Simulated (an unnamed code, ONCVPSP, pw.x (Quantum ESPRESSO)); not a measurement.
N (Z = 7): does the ONCV potential hold in the solid?

| Quantity | Value |
| --- | --- |
| Element | N |
| Generator | ONCVPSP 4.0.1.1 (patched build) |
| Type | optimised norm-conserving Vanderbilt (ONCV) |
| Functional | PBE |
| Relativity | scalar-relativistic |
| Frozen core | [He] |
| Valence charge | 5 |
| Reference configuration | 2s2 2p3 |
| Partial waves | 2s: rc 1.10 bohr, ncon 4, nbas 8, qcut 7.5 1/bohr, local; 2p: rc 2.60 bohr, ncon 4, nbas 7, qcut 5.5 1/bohr, 2 projectors, debl 1.5 Ha; d scattering state at 0.04 Ha: rc 2.50 bohr, ncon 4, nbas 8, qcut 4 1/bohr, 2 projectors, debl 3 Ha |
| Local potential | the s channel |
| Core correction | none |

Crystal test: bcc N in pw.x 7.5, no spin, 18³ k-points, Fermi–Dirac smearing 0.01 Ry, cutoffs 115/460 Ry. The reference is all-electron LAPW (unnamed code) with the same functional, mesh and smearing; V0 and B0 come from Birch–Murnaghan fits to the pressures at five volumes. Errors are pseudo minus all-electron; Δ is the rms difference of the E(V) curves that follow from these fits, minima aligned, over ±6 % about the mean V0. Mesh and smearing are coarse, so the numbers serve the comparison and aren't converged zero-temperature values; the lattice is a test structure that the element need not adopt. Spin polarisation is left out.

| V (Å³/atom) | P all-electron (GPa) | P pseudo (GPa) |
| --- | --- | --- |
| 6.885 | 10.40 | 11.61 |
| 7.066 | 4.82 | 6.20 |
| 7.247 | -0.09 | 1.39 |
| 7.428 | -4.43 | -2.89 |
| 7.609 | -8.24 | -6.69 |

All-electron: a0 = 2.438 Å (V0 = 7.24 Å³/atom), B0 = 184.8 GPa.

Pseudopotential: mean pressure error (GPa): +1.43; a0 (Å): 2.444; a0 error (%): +0.28; B0 error (%): -4.7; Δ (meV/atom): 2.3. The largest radius (2.60 bohr) exceeds half the bond length (2.00 bohr), so the spheres overlap, which is one possible source of error among others.

Problem. At the middle volume, how do free energy and pressure move when the wave cutoff is lowered (ecutrho kept at four times it)?

Solution.

| cutoff (Ry) | shift of F (meV/atom) | shift of P (GPa) |
| --- | --- | --- |
| 52 | +25.8 | -3.45 |
| 69 | +4.2 | +0.00 |
| 92 | +1.3 | -0.20 |

The run at the middle volume (195 k-points, 5 iterations) took about 9.2 s on one core of a shared host (AMD EPYC 9R45 96-Core Processor, 96 threads, 376 GiB, load 39).
